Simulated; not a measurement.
MgGeSb2, ordered on the wurtzite lattice (P3m1) with 4 atoms a cell was relaxed with 4 functionals in a plane-wave code, cell and atoms free, the symmetry of the start kept (meshes: PBE 6×6×4, r2SCAN 6×6×4, PBEsol 6×6×4, LDA 6×6×4). No spin polarisation. The prototype was imposed, so other structures may be more stable.

The PBE result:
```yaml
crystal:
  lattice:
    - [4.49751, 0.00000, 0.00000]
    - [-2.24875, 3.89496, 0.00000]
    - [0.00000, 0.00000, 7.49552]
  atoms:
    - { symbol: Mg, position: [0.33333, 0.66667, 0.98446] }
    - { symbol: Ge, position: [0.66667, 0.33333, 0.51990] }
    - { symbol: Sb, position: [0.33333, 0.66667, 0.37535] }
    - { symbol: Sb, position: [0.66667, 0.33333, 0.87030] }
```

The symmetry is P3m1 (No. 156, trigonal); conventional cell a = 4.498 Å, c = 7.496 Å, 32.83 Å³ an atom. Mg has 4 Sb at 2.73–2.93 Å; Ge has 4 Sb at 2.63–2.81 Å; Sb has 3 Ge at 2.81 Å and 1 Mg at 2.93 Å; Sb has 1 Ge at 2.63 Å and 3 Mg at 2.73 Å.

(1) Order the functionals by the relaxed volume, smallest first.
A. PBE
B. LDA
C. r2SCAN
D. PBEsol

(2) What lattice does LDA give?

(3) How does the cell change with r2SCAN?

(4) Held at the r2SCAN cell, what mean stress do LDA and PBE find, and does its sign point to their own minimum?

The cell is metallic with PBE, r2SCAN, PBEsol, LDA, and these meshes limit the relaxed cells of a metal.

Results:

(1) B (30.46 Å³/atom), D (31.39 Å³/atom), C (31.92 Å³/atom), A (32.83 Å³/atom).

(2) a = 4.365 Å, c = 7.385 Å; the volume differs by -7.2 % from PBE's. Mg is surrounded by 4 Sb at 2.68–2.84 Å; Ge is surrounded by 4 Sb at 2.57–2.73 Å; Sb is surrounded by 3 Ge at 2.73 Å and 1 Mg at 2.84 Å (further sites aren't listed).

(3) a = 4.454 Å, c = 7.430 Å; the volume differs by -2.8 % from PBE's. Mg has 4 Sb at 2.71–2.91 Å; Ge has 4 Sb at 2.59–2.79 Å; Sb has 3 Ge at 2.79 Å and 1 Mg at 2.91 Å (further sites aren't listed).

(4) Yes. LDA -1.73 GPa, and its relaxed volume is -4.6 % from r2SCAN's; PBE +1.19 GPa, and its relaxed volume is +2.9 % from r2SCAN's. Compression counts positive, so a positive stress asks for a larger cell.

Wall time of the runs with 4 atoms in the input: LDA single point, 13 s; PBE band structure, 30 s; PBEsol relaxation, 51 s; LDA relaxation, 57 s; PBE relaxation, 1.8 min; r2SCAN relaxation, 2.4 min. They ran on 2 threads of Intel Xeon at 2.5 GHz (Skylake/Cascade Lake). Launch command: `dft run input.yaml --threads 2 --pin off --max-ram 2211MiB --backend cpu --events-out ev --progress --plain --runs-dir out`. The times give a sense of scale, and aren't a controlled comparison. The hosts were shared, so the times are rough. The program was a development build.
